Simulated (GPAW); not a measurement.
Crystal: NiO.

```
Ni O
1.0
     2.50462    0.00000    0.00000
     0.00000    2.50462    0.00000
     0.00000    0.00000    2.50462
Ni O
1 1
Direct
  0.00000 0.00000 0.00000
  0.50000 0.50000 0.50000
```

Measurements of this composition are mostly on another form, of space group No. 225.

Base run:

```yaml
Program: GPAW 26.7.0
Functional: r2SCAN
Potentials_or_basis: GPAW PAW data sets (gpaw-data 1.2.1)
Cutoff: 800 eV
Basis: pw
k_mesh: 11 × 11 × 11
Occupations: fermi-dirac, width 0.05 eV
Spin: collinear spin, ferromagnetic start
Starting_moments: "[1.0, 0.0] μB"
Hubbard_terms: Ni d U = 6 eV
```

Its results: band gap on the k mesh none (metal or under the smearing width); pressure 30.5 GPa; net moment 2.00 μB per cell; site moments Ni +1.62; O +0.31 μB.

Task: The run is repeated on the same cell with these changes: hubbard terms from Ni d U = 6 eV to Ni d U = 3 eV. What comes out?

Result: Band gap on the k mesh none (metal or under the smearing width); pressure 32.6 GPa; net moment 2.00 μB per cell; site moments Ni +1.57; O +0.34 μB.

Caveats: the stock nickel data set gives pressures a few GPa off other programs; the pressure on the cell as given is tens of GPa; the PAW data sets were made with another functional, which shifts forces and pressure a little; a cell with one magnetic atom can't hold antiferromagnetic order, which such compounds often take.

Not every run made on this cell is shown here.

Time and hardware: of two timed runs behind this (r2SCAN+U single point; inputs of 2 atoms), the shorter took 3.3 min of wall time and the longer 3.5 min, on one thread of Arm Neoverse V1. The hosts were shared, so the times are rough.
